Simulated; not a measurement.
Structure relaxation of SbI3

The calculation used DFT PBE, scalar-relativistic, plane waves, PAW. Cutoff 420 eV, Γ-centred k mesh, Gaussian smearing, no spin polarisation in the final step.

The start puts SbI3 on the Cu3Au (L1_2) structure type (Pm-3m, No. 221), with Sb in place of Au, I in place of Cu, at a guessed volume.

```xyz
4
Lattice="5.6452 0.0000 0.0000 0.0000 5.6452 0.0000 0.0000 0.0000 5.6452" Properties=species:S:1:pos:R:3 pbc="T T T"
Sb    0.0000    0.0000    0.0000
I     0.0000    2.8226    2.8226
I     2.8226    0.0000    2.8226
I     2.8226    2.8226    0.0000
```

Cell and atoms relax at zero pressure; the relaxation can't lower the symmetry of the start. After a coarse first stage the cell is made exact in the group found at 0.06 Å.

Energies over the elements count from the elements' standard structures at the same level, with no empirical corrections.

(1) Describe the relaxed structure.

(2) What are its volume, energy, density and gap?

## Answers

(1) It keeps Pm-3m (No. 221). The result has the Cu3Au (L1_2) structure. Conventional cell: a = 5.103 Å. Sb is coordinated by 12 I at 3.61 Å; around I lie 4 Sb at 3.61 Å and 8 I at 3.61 Å.

Space group Pm-3m (No. 221). a = 5.103 Å, b = 5.103 Å, c = 5.103 Å, α = 90.00°, β = 90.00°, γ = 90.00°
| atom | site | symmetry | x | y | z |
| --- | --- | --- | --- | --- | --- |
| Sb | 1a | m-3m | 0.0000 | 0.0000 | 0.0000 |
| I | 3c | 4/mm.m | 0.0000 | 0.5000 | 0.5000 |

(2) The volume per atom is 33.23 Å³. The density is 6.28 g/cm³, the energy over the elements is 0.42 eV/atom and the gap on the 10×10×10 mesh is 0 eV (a metal).

The final run used a 10×10×10 mesh on its 4-atom cell and 0.10 eV smearing. For metals, differences of a few meV/atom aren't resolved. Spin–orbit coupling is left out. Symmetry constrained the relaxation, so the result can be a saddle point.

Cost: 3 runs of about 2 core-minutes in all, on Arm Neoverse V1 (shared hosts).